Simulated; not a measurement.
Formation energy of BaSn2

```xyz
3
Lattice="4.7562 0.0000 0.0000 -2.3781 4.1190 0.0000 0.0000 0.0000 5.5743" Properties=species:S:1:pos:R:3 pbc="T T T"
Ba    0.0000    0.0000    2.7872
Sn    2.3781    1.3730    4.9902
Sn    0.0000    2.7460    0.5841
```

The cell comes from a relaxation on PAW files under the same functional, begun from a database entry that needn't be the ground state.

All numbers are PBE results (scalar-relativistic) from the program, with a Γ-centred 9×9×7 k mesh, Fermi–Dirac smearing of 0.05 eV, no spin polarisation. Methods: LAPW: all electrons, basis error target 0.5 meV/atom; PAW: frozen-core files, cutoff 420 eV.

The elements are taken as Ba bcc, Sn alpha-Sn, each relaxed on PAW files under the same functional and computed by the same method as the compound; zero-point and thermal terms are left out.

Spin–orbit coupling is left out, which matters for the heavy atoms.

Question: What is the formation energy by LAPW, and how far do the other methods lie from it?

Answer: -0.600 eV/atom; PAW +0.2 meV/atom. The compound is bound against these elements; other compounds of the system weren't compared.

Question: Give the LAPW value for one formula unit in kJ/mol.

Answer: -0.600 eV/atom × 3 atoms × 96.485 kJ/(mol·eV) = -173.7 kJ/mol, at zero temperature and without zero-point motion.

Time and hardware: of two timed runs behind this (inputs of 3 atoms), the shorter took 11 s of wall time and the longer 82 s, on one thread of Arm Neoverse V2. Launch command: `dft run input.yaml --threads 1 --pin off --max-ram 3072MiB --backend cpu --events-out ev --progress --plain --runs-dir out`. The hosts were shared, and the program was a development build.
